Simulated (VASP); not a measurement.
SmO:

```
Sm O
1.0
     3.07984    0.00000    0.00000
     0.00000    3.07984    0.00000
     0.00000    0.00000    3.07984
Sm O
1 1
Direct
  0.00000 0.00000 0.00000
  0.50000 0.50000 0.50000
```

The cell comes from a database or a generator and needn't be the stable form of this composition.

| Property | Result |
| --- | --- |
| Program | VASP 6.6.1 |
| Task | relaxation of cell and atoms |
| Functional | LDA |
| Potentials or basis | VASP PAW PBE potentials, release 64 (Sm, O) |
| Cutoff | 600 eV |
| k mesh | 7 × 7 × 7 |
| Occupations | fermi-dirac, width 0.05 eV |
| Spin | collinear spin, ferromagnetic start |
| Starting moments | [5.0, 0.0] μB |

At the start: pressure -11.7 GPa; volume 14.61 Å³/atom.

Q: How do energy, volume and symmetry change on relaxing?

A: Over 3 steps the energy falls by 57.5 meV/atom and the volume is 13.18 Å³/atom (-9.8 %); space group Pm-3m (No. 221, to 0.05 Å); moment 5.90 μB per cell.

Step by step:
```tsv
step	energy change (eV)	largest force (eV/Å)	pressure (GPa)	volume (Å³)
1	0.0000	0.0000	-11.68	29.21
2	-0.0774	0.0000	9.04	24.94
3	-0.1151	0.0000	-0.06	26.36
```

Final structure:
```
CELL_PARAMETERS angstrom
2.97605 0.00000 0.00000
0.00000 2.97605 0.00000
0.00000 0.00000 2.97605
ATOMIC_POSITIONS crystal
Sm 0.00000 0.00000 0.00000
O 0.50000 0.50000 0.50000
```

Caveat: the magnetic or orbital state may not be the lowest; the PAW data sets were made with another functional, which shifts forces and pressure a little; without U or exact exchange the f levels are misplaced, which can close gaps and shift moments and volumes.

Run time: the LDA cell relaxation behind this (2 atoms in its input) needed 83 s (wall time) on one MPI rank of Intel Xeon 6975P-C (Granite Rapids). Launch command: `mpirun -np 1 vasp_std > vasp.out`. The host was shared, so the time is rough.
